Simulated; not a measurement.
LaTiO$_{3}$: reading a single point

```xyz
10
Lattice="3.7158 0.0000 0.0000 0.1160 -3.8772 0.0000 0.0000 0.0000 19.2452" Properties=species:S:1:pos:R:3 pbc="T T T"
La    0.1908   -3.7835    1.1460
La    3.6988   -3.7522    4.5663
Ti    1.9184   -1.6154    2.8223
Ti    1.9981   -2.1110    6.7308
O     2.1586   -1.6372    1.0169
O     1.9736   -1.6205    4.9392
O     1.9500   -3.7502    2.9532
O     1.9912   -3.8176    6.7309
O     0.2337   -1.8728    2.8517
O     0.2200   -1.6131    6.8205
```

Level: r2SCAN, collinear spin; 500 eV; 5×5×1 (shifted by 0.5, 0, 0 steps) mesh; methfessel-paxton occupations (width 0.0549 eV); the program, fixed geometry.

No atom carries over 0.3 μB, and the net moment is 0.64 μB a cell; the state need not be the lowest.

Formation energy: -2.87 eV an atom against the elements' usual phases (free molecules for gases, crystals otherwise, with no correction for O₂ or N₂), so it is bound against them; other compounds may still compete. Relaxing would lower it.
Forces: The largest is on Ti3: 7.81 eV/Å, components (5.11, -5.56, 1.97). It makes 122° with the line to a nearest neighbour, O9 at 1.70 Å.
Contacts: Ti–O at 1.70 Å: least valence density 1.32 e/Å³ and ELF 0.30 there. La–O at 2.38 Å: least valence density 0.43 e/Å³ and ELF 0.17 there. Both are smooth PAW fields, read partly inside the augmentation spheres.
Electronic structure: It is a metal, with about 4.4 states/eV a cell as the mean within 0.25 eV of the Fermi level, mostly Ti d (41 %), La d (30 %) and La f (15 %).

Origin: a slab in vacuum, so it need not be a known compound. Caveats: the exchange-correlation potential is rough where the density is thin; correlation that this level lacks may open a gap in such a compound; the k mesh is coarse if the cell is a metal; atoms or cell far from equilibrium; stress is the mean over slab and vacuum; f levels without a U or exact exchange are poorly placed.

Run time: the run behind this (10 atoms in its input) took 2.9 min of wall time on 2 threads (processor not recorded). The program was a development build.
